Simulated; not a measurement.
# Relaxing mercury (bcc)

These are results of DFT, PBE, plane waves (420 eV) with PAW, scalar-relativistic, not measurements.

k-point mesh 12×12×12, Fermi-Dirac smearing 0.1 eV, no spin polarisation. Cell and atoms relax.

Starting structure:

```xyz
1
Lattice="-1.7934 1.7934 1.7934 1.7934 -1.7934 1.7934 1.7934 1.7934 -1.7934" Properties=species:S:1:pos:R:3 pbc="T T T"
Hg    0.0000    0.0000    0.0000
```

The pressure at the start is 6.5 GPa. By how much does the volume change?

From 23.07 to 29.07 Å³ per atom, 26.0 %. The final cell has a = 3.874 Å.

How much energy does the relaxation gain?

82.9 meV per atom.

The PBE relaxation behind this needed 15 s on one thread (processor not recorded). The program was a development build.
